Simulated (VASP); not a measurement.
# Si16Ni2H (an interface model) in VASP: relaxation of the atoms with PBE

Aim: the relaxation of the atoms of Si16Ni2H (an interface model) with PBE.

Program: VASP 6.6.1. These are calculated values, not measurements. Logs are shortened: lines on timing, memory, paths and dates and some standing lists are left out, and cuts for length are marked.

### 1 The crystal as given

The cell holds a interface, 19 atoms: a = 3.867 Å, b = 3.867 Å, c = 36.940 Å, α = 90.00°, β = 90.00°, γ = 120.00°.

The cell was built by a generator and needn't be a form met in nature.

### 2 Relaxation of the atoms, PBE

INCAR

```
PREC = Accurate
ENCUT = 520
EDIFF = 1E-6
ISMEAR = 1
SIGMA = 0.1
LREAL = F
LASPH = T
NELM = 120
ALGO = Fast
ISIF = 2
LWAVE = F
LCHARG = F
LDIPOL = T
IDIPOL = 3
DIPOL = 0.5 0.5 0.523
GGA = PE
IBRION = 2
NSW = 90
EDIFFG = -0.02
KPAR = 4
```

KPOINTS

```
regular mesh
0
Gamma
  10 10 1
```

POSCAR

```
Si16Ni2H
1.0
    3.8668983000      0.0000000000      0.0000000000
   -1.9334491000      3.3488322000      0.0000000000
    0.0000000000      0.0000000000     36.9399364200
Si Ni H
16 2 1
Direct
    0.0000000000      0.0000000000      0.2030322900
    0.6666670000      0.3333330000      0.2244002500
    0.6666670000      0.3333330000      0.2885041200
    0.3333330000      0.6666670000      0.3098720800
    0.3333330000      0.6666670000      0.3739759500
    0.0000000000      0.0000000000      0.3953439000
    0.0000000000      0.0000000000      0.4594450500
    0.6666670000      0.3333330000      0.4808130100
    0.6666670000      0.3333330000      0.5449168800
    0.3333330000      0.6666670000      0.5662848300
    0.3333330000      0.6666670000      0.6303887000
    0.0000000000      0.0000000000      0.6517566600
    0.0000000000      1.0000000000      0.7113128000
    0.3333330000      0.6666670000      0.7534017500
    0.6666670000      0.3333330000      0.7954879600
    1.0000000000      1.0000000000      0.8375741700
    0.6666670000      0.3333330000      0.7323559100
    0.3333330000      0.6666670000      0.8165283300
    0.0000000000      0.0000000000      0.1624258300
```

Potentials or basis: VASP PAW PBE potentials, release 64 (Si, Ni, H).

On the command line:

```console
> cat potpaw_PBE.64/Si/POTCAR potpaw_PBE.64/Ni/POTCAR potpaw_PBE.64/H/POTCAR > POTCAR
> mpirun -np 4 vasp_std > vasp.out
```

OUTCAR:

```text
PREC = Accurate
   ENCUT = 520
   EDIFF = 1E-6
   ISMEAR = 1
   LREAL = F
   LASPH = T
   NELM = 120
   ISIF = 2
   GGA = PE
   IBRION = 2
   NSW = 90
   EDIFFG = -0.02

 ion  position               nearest neighbor table
   1  0.000  0.000  0.203-  19 1.50   2 2.37   2 2.37   2 2.37
   2  0.667  0.333  0.224-   1 2.37   1 2.37   1 2.37   3 2.37
   3  0.667  0.333  0.289-   4 2.37   4 2.37   4 2.37   2 2.37
   4  0.333  0.667  0.310-   3 2.37   3 2.37   3 2.37   5 2.37
   5  0.333  0.667  0.374-   6 2.37   6 2.37   6 2.37   4 2.37
   6  0.000  0.000  0.395-   7 2.37   5 2.37   5 2.37   5 2.37
   7  0.000  0.000  0.459-   6 2.37   8 2.37   8 2.37   8 2.37
   8  0.667  0.333  0.481-   7 2.37   7 2.37   7 2.37   9 2.37
   9  0.667  0.333  0.545-  10 2.37  10 2.37  10 2.37   8 2.37
  10  0.333  0.667  0.566-   9 2.37   9 2.37   9 2.37  11 2.37
  11  0.333  0.667  0.630-  12 2.37  12 2.37  12 2.37  10 2.37
  12  0.000  0.000  0.652-  13 2.20  11 2.37  11 2.37  11 2.37
  13  0.000  0.000  0.711-  12 2.20  17 2.36  17 2.36  17 2.36  14 2.72  14 2.72  14 2.72
  14  0.333  0.667  0.753-  18 2.33  17 2.36  17 2.36  17 2.36  15 2.72  15 2.72  15 2.72  13 2.72
                            13 2.72  13 2.72
  15  0.667  0.333  0.795-  17 2.33  18 2.36  18 2.36  18 2.36  16 2.72  14 2.72  14 2.72  16 2.72
                            16 2.72  14 2.72
  16  0.000  0.000  0.838-  18 2.36  18 2.36  18 2.36  15 2.72  15 2.72  15 2.72
  17  0.667  0.333  0.732-  15 2.33  13 2.36  13 2.36  13 2.36  14 2.36  14 2.36  14 2.36
  18  0.333  0.667  0.817-  14 2.33  15 2.36  15 2.36  15 2.36  16 2.36  16 2.36  16 2.36
  19  0.000  0.000  0.162-   1 1.50

  LATTYP: Found a hexagonal cell.
 ALAT       =     3.8668983000
 C/A-ratio  =     9.5528595671

  Lattice vectors:

 A1 = (   3.8668983000,   0.0000000000,   0.0000000000)
 A2 = (  -1.9334491000,   3.3488322000,   0.0000000000)
 A3 = (   0.0000000000,   0.0000000000,  36.9399364200)

Analysis of symmetry for initial positions (statically):
=====================================================================
 Subroutine PRICEL returns:
 Original cell was already a primitive cell.

 Routine SETGRP: Setting up the symmetry group for a
 hexagonal supercell.

 Subroutine GETGRP returns: Found  6 space group operations
 (whereof  6 operations were pure point group operations)
 out of a pool of 24 trial point group operations.

The static configuration has the point symmetry C_3v.

Analysis of symmetry for dynamics (positions and initial velocities):
=====================================================================
 Subroutine PRICEL returns:
 Original cell was already a primitive cell.

 Routine SETGRP: Setting up the symmetry group for a
 hexagonal supercell.

 Subroutine GETGRP returns: Found  6 space group operations
 (whereof  6 operations were pure point group operations)
 out of a pool of 24 trial point group operations.

The dynamic configuration has the point symmetry C_3v.

 Subroutine INISYM returns: Found  6 space group operations
 (whereof  6 operations are pure point group operations),
 and found     1 'primitive' translations

----------------------------------------------------------------------------------------

                                     Primitive cell

  volume of cell :     478.3572

  direct lattice vectors                    reciprocal lattice vectors
     3.866898300  0.000000000  0.000000000     0.258605198  0.149305775  0.000000000
    -1.933449100  3.348832200  0.000000000     0.000000000  0.298611558  0.000000000
     0.000000000  0.000000000 36.939936420     0.000000000  0.000000000  0.027070972

  length of vectors
     3.866898300  3.866898308 36.939936420     0.298611558  0.298611558  0.027070972

  position of ions in fractional coordinates (direct lattice)
     0.000000000  0.000000000  0.203032290
     0.666667000  0.333333000  0.224400250
     0.666667000  0.333333000  0.288504120
     0.333333000  0.666667000  0.309872080
     0.333333000  0.666667000  0.373975950
     0.000000000  0.000000000  0.395343900
[... 11 lines left out ...]
     0.333333000  0.666667000  0.816528330
     0.000000000  0.000000000  0.162425830

  ion indices of the primitive-cell ions
   primitive index   ion index
                 1           1
                 2           2
                 3           3
                 4           4
                 5           5
                 6           6
[... 11 lines left out ...]
                18          18
                19          19

----------------------------------------------------------------------------------------

 KPOINTS: regular mesh

Automatic generation of k-mesh.
 Grid dimensions read from file:
 generate k-points for:   10   10    1

 Generating k-lattice:

  Cartesian coordinates                     Fractional coordinates (reciprocal lattice)
     0.025860520  0.014930578  0.000000000     0.100000000 -0.000000000  0.000000000
     0.000000000  0.029861156  0.000000000     0.000000000  0.100000000  0.000000000
     0.000000000  0.000000000  0.027070972     0.000000000  0.000000000  1.000000000

  Length of vectors
     0.029861156  0.029861156  0.027070972

  Shift w.r.t. Gamma in fractional coordinates (k-lattice)
     0.000000000  0.000000000  0.000000000

 Subroutine IBZKPT returns following result:
 ===========================================

 Found     14 irreducible k-points:

 Following reciprocal coordinates:
            Coordinates               Weight
  0.000000  0.000000  0.000000      1.000000
  0.100000  0.000000  0.000000      6.000000
  0.200000  0.000000  0.000000      6.000000
  0.300000  0.000000  0.000000      6.000000
  0.400000  0.000000  0.000000      6.000000
  0.500000  0.000000  0.000000      3.000000
  0.100000  0.100000  0.000000      6.000000
  0.200000  0.100000  0.000000     12.000000
  0.300000  0.100000  0.000000     12.000000
  0.400000  0.100000  0.000000     12.000000
  0.200000  0.200000  0.000000      6.000000
  0.300000  0.200000  0.000000     12.000000
  0.400000  0.200000  0.000000      6.000000
  0.300000  0.300000  0.000000      6.000000
   k-points           NKPTS =     14   k-points in BZ     NKDIM =     14   number of bands    NBANDS=     52
   number of dos      NEDOS =    301   number of ions     NIONS =     19
   total plane-waves  NPLWV = 252000
   dimension x,y,z NGX =    30 NGY =   30 NGZ =  280
   dimension x,y,z NGXF=    60 NGYF=   60 NGZF=  560
   ions per type =              16   2   1
   NGX,Y,Z   is equivalent  to a cutoff of  12.90, 12.90, 12.60 a.u.
   NGXF,Y,Z  is equivalent  to a cutoff of  25.80, 25.80, 25.20 a.u.
 SYSTEM =  unknown system
   PREC   = accura    normal or accurate (medium, high low for compatibility)
   ISTART =      0    job   : 0-new  1-cont  2-samecut
   ICHARG =      2    charge: 1-file 2-atom 10-const
   ISPIN  =      1    spin polarized calculation?
   LNONCOLLINEAR =      F non collinear calculations
   LSORBIT =      F    spin-orbit coupling
   LASPH  =      T    aspherical Exc in radial PAW
   ENCUT  =  520.0 eV  38.22 Ry    6.18 a.u.   7.19  7.19 68.68*2*pi/ulx,y,z
   NELM   =    120;   NELMIN=  2; NELMDL= -5     # of ELM steps
   EDIFF  = 0.1E-05   stopping-criterion for ELM
   LREAL  =      F    real-space projection
   EDIFFG = -.2E-01   stopping-criterion for IOM
   NSW    =     90    number of steps for IOM
   IBRION =      2    ionic relax: 0-MD 1-quasi-New 2-CG
   NFREE  =      1    steps in history (QN), initial steepest desc. (CG)
   ISIF   =      2    stress and relaxation
   ISYM   =      2    0-nonsym 1-usesym 2-fastsym
   POTIM  = 0.5000    time-step for ionic-motion
   TEBEG  =    0.0;   TEEND  =   0.0 temperature during run
   PSTRESS=    0.0 pullay stress
   NELECT =      85.0000    total number of electrons
   NUPDOWN=      -1.0000    fix difference up-down
   EMIN   =  10.00;   EMAX   =-10.00  energy-range for DOS
   EFERMI =   0.00;   METHOD = LEGACY
   ISMEAR =     1;   SIGMA  =   0.10  broadening in eV -4-tet -1-fermi 0-gaus
   EFERMI_NEDOS =   21; number of points for ismear=-14 and -15
   IALGO  =     68    algorithm
   IMIX   =      4    mixing-type and parameters
     AMIX     =   0.40;   BMIX     =  1.00
     AMIX_MAG =   1.60;   BMIX_MAG =  1.00
  volume/ion in A,a.u.               =      25.18       169.90
  Fermi-wavevector in a.u.,A,eV,Ry     =   0.920373  1.739252 11.525303  0.847086
  Thomas-Fermi vector in A             =   2.045671
   LORBIT       =      0    0 simple, 1 ext, 2 COOP (PROOUT), +10 PAW based schemes
   GGA     = PE    functional components
   LHFCALC =     F    Hartree Fock is set to
   AEXX    =    0.0000 exact exchange contribution
   IVDW    =     0    specifies the selected vdW correction
   LEPSILON=     F    determine dielectric tensor
   LRPA    =     F    only Hartree local field effects (RPA)
 conjugate gradient relaxation of ions
 non-spin polarized calculation
 RMM-DIIS sequential band-by-band and
 Methfessel and Paxton  Order N= 1 SIGMA  =   0.10
  energy-cutoff  :      520.00
  volume of cell :      478.36
 maximum number of plane-waves:     12923
 NGX is ok and might be reduce to    30
   NGX = 15   NGY = 15   NGZ =137

 dipolmoment           0.000000      0.000000     -0.014280 electrons x Angstroem

--------------------------------------- Ionic step        1  -------------------------------------------

 number of electron      84.9999999 magnetization

 Free energy of the ion-electron system (eV)
  ---------------------------------------------------
  ext. energy  EPLUGINS =         0.00000000
  ---------------------------------------------------
  free energy    TOTEN  =      -101.69444176 eV

  energy without entropy =     -101.68809922  energy(sigma->0) =     -101.69232758

------------------------ aborting loop because EDIFF is reached ----------------------------------------

 vacuum level on the upper side and lower side of the slab       (xc-potential included)        -0.073        -0.361

  FORCE on cell =-STRESS in cart. coord.  units (eV):
  Direction    XX          YY          ZZ          XY          YZ          ZX
  --------------------------------------------------------------------------------------
  -------------------------------------------------------------------------------------
  Total       -3.8157235     -3.8157236      2.1060031     -0.0000001      0.0000000     -0.0000000
  in kB      -12.7801279    -12.7801282      7.0537051     -0.0000002      0.0000000     -0.0000000
  external PRESSURE =      -6.1688504 kB  Pullay stress =       0.0000000 kB
[... 140 lines left out ...]
  FREE ENERGIE OF THE ION-ELECTRON SYSTEM (eV)
  ---------------------------------------------------
  free  energy   TOTEN  =      -101.8624389266 eV

  energy  without entropy=     -101.8594168045  energy(sigma->0) =     -101.86143155

[... ionic steps 4 to 13 ...]

--------------------------------------- Ionic step       14  -------------------------------------------

 number of electron      84.9999998 magnetization

------------------------ aborting loop because EDIFF is reached ----------------------------------------
[... 101 lines left out ...]
--------------------------------------- Ionic step       16  -------------------------------------------

 number of electron      84.9999997 magnetization

 dipolmoment           0.000000      0.000000      0.033699 electrons x Angstroem

 Free energy of the ion-electron system (eV)
  ---------------------------------------------------
  ext. energy  EPLUGINS =         0.00000000
  ---------------------------------------------------
  free energy    TOTEN  =      -101.93055277 eV

  energy without entropy =     -101.93058938  energy(sigma->0) =     -101.93056497

 E-fermi :   3.2743     XC(G=0):  -7.2548

 val. band max:        3.2008467464   @ k =   0.1000   0.1000   0.0000
 cond. band min:       3.3113501529   @ k =   0.2000   0.1000   0.0000
 fundamental gap:      0.1105034065
 Fermi energy:         3.2742831848

 k-point     1 :       0.0000    0.0000    0.0000
  band No.  band energies     occupation
      1      -9.4253      2.00000
      2      -8.8410      2.00000
      3      -8.6328      2.00000
      4      -8.3269      2.00000
      5      -7.9679      2.00000
      6      -7.6284      2.00000
[... 759 lines left out ...]
     51       6.1558      0.00000
     52       6.3041      0.00000

------------------------ aborting loop because EDIFF is reached ----------------------------------------

 vacuum level on the upper side and lower side of the slab       (xc-potential included)         0.117        -0.311

  FORCE on cell =-STRESS in cart. coord.  units (eV):
  Direction    XX          YY          ZZ          XY          YZ          ZX
  --------------------------------------------------------------------------------------
  -------------------------------------------------------------------------------------
  Total       -1.3650451     -1.3650451      0.4213837     -0.0000000      0.0000000      0.0000000
  in kB       -4.5719902     -4.5719903      1.4113542     -0.0000001      0.0000000      0.0000000
  external PRESSURE =      -2.5775421 kB  Pullay stress =       0.0000000 kB
[... 34 lines left out ...]
  FREE ENERGIE OF THE ION-ELECTRON SYSTEM (eV)
  ---------------------------------------------------
  free  energy   TOTEN  =      -101.9305527708 eV

  energy  without entropy=     -101.9305893805  energy(sigma->0) =     -101.93056497

 reached required accuracy - stopping structural energy minimisation

 vacuum level on the upper side and lower side of the slab         7.929         7.524
```

Run time: 29 min. Hardware: 4 MPI ranks of Intel Xeon Platinum 8488C (Sapphire Rapids), shared host; peak memory 0.82 GiB.

What came out:

```
Free energy                  : -101.9306 eV
Energy gained by relaxing    : 12.4 meV/atom
Ionic steps                  : 16
Largest force after relaxing : 0.020 eV/Å
Band gap on the k mesh       : none (metal or under the smearing width)
```

Forces in eV/Å, atoms in the order of the input:
```
Si   0.000  0.000 -0.020
Si   0.000  0.000  0.006
Si   0.000  0.000 -0.006
Si   0.000  0.000 -0.012
Si   0.000  0.000 -0.012
Si   0.000  0.000  0.006
Si   0.000  0.000  0.005
Si   0.000  0.000 -0.012
Si   0.000  0.000  0.013
Si   0.000  0.000 -0.009
Si   0.000  0.000 -0.007
Si   0.000  0.000 -0.005
Si   0.000  0.000  0.004
Si   0.000  0.000  0.007
Si   0.000  0.000  0.007
Si   0.000  0.000  0.007
Ni   0.000  0.000  0.006
Ni   0.000  0.000  0.004
H    0.000  0.000  0.017
```

Step by step:
```csv
step,energy change (eV),largest force (eV/Å),pressure (GPa)
1,0.0000,1.8487,-0.62
2,-0.1678,0.5614,-0.62
3,-0.1680,0.5654,-0.63
4,-0.2072,0.3296,-0.51
5,-0.2255,0.3310,-0.36
6,-0.2302,0.2852,-0.34
7,-0.2314,0.1006,-0.34
8,-0.2337,0.0749,-0.32
9,-0.2340,0.0789,-0.30
10,-0.2352,0.0383,-0.29
11,-0.2354,0.0448,-0.27
12,-0.2358,0.0267,-0.27
13,-0.2358,0.0251,-0.25
14,-0.2360,0.0234,-0.26
15,-0.2360,0.0330,-0.27
16,-0.2361,0.0196,-0.26
```

Final structure:
```
CELL_PARAMETERS angstrom
3.86690 0.00000 0.00000
-1.93345 3.34883 0.00000
0.00000 0.00000 36.93994
ATOMIC_POSITIONS crystal
Si 0.00000 0.00000 0.20364
Si 0.66667 0.33333 0.22424
Si 0.66667 0.33333 0.28827
Si 0.33333 0.66667 0.30965
Si 0.33333 0.66667 0.37370
Si 0.00000 0.00000 0.39496
Si 0.00000 0.00000 0.45901
Si 0.66667 0.33333 0.48031
Si 0.66667 0.33333 0.54436
Si 0.33333 0.66667 0.56565
Si 0.33333 0.66667 0.62982
Si 0.00000 0.00000 0.65075
Si 0.00000 0.00000 0.71448
Si 0.33333 0.66667 0.75163
Si 0.66667 0.33333 0.79809
Si 0.00000 0.00000 0.83519
Ni 0.66667 0.33333 0.73546
Ni 0.33333 0.66667 0.81569
H 0.00000 0.00000 0.16289
```

Spin polarisation is off, so any magnetic state and its effect on volume and gap are missing.
